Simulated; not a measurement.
## Two states of FeSb

```
Fe Sb
1.0
     2.73414    2.73414    0.00000
    -2.73414    2.73414    0.00000
     0.00000    0.00000    5.46829
Fe Sb
2 2
Cartesian
  0.0000 0.0000 0.0000
  0.0000 2.7341 2.7341
  0.0000 0.0000 2.7341
  0.0000 2.7341 0.0000
```

Method: PBE, with U_eff = 5.74 eV on Fe d (all-electron-ortho-atomic projectors); PAW, plane waves to 420 eV, 6×6×5 Γ-centred mesh, fermi-dirac occupations (width 0.0724 eV), atoms fixed.

State A: Fe1 up, Fe2 down (collinear spin). State B: Fe1 up, Fe2 up (collinear spin).

Q: Which state is lower, and how do they differ?

A: State B is lower by 20.3 meV an atom at zero smearing; in free energy at this smearing B lies -19.7 meV an atom from A.

| state | free energy (meV/atom) | largest moment in a small sphere (μB) | net moment (μB/cell) | gap on mesh (eV) | pressure (GPa) | largest force (eV/Å) |
| --- | --- | --- | --- | --- | --- | --- |
| A | 19.7 | 2.96 | 0.00 | metal | 7.5 | 0.00 |
| B | 0.0 | 3.02 | 6.05 | metal | 8.7 | 0.00 |

Origin: a known structure type with other elements, at an estimated volume, so it need not be a known compound.

Run times: of two timed runs behind this (inputs of 4 atoms), the shorter took 3 min of wall time and the longer 5.4 min, on one thread (processor not recorded). The program was a development build.
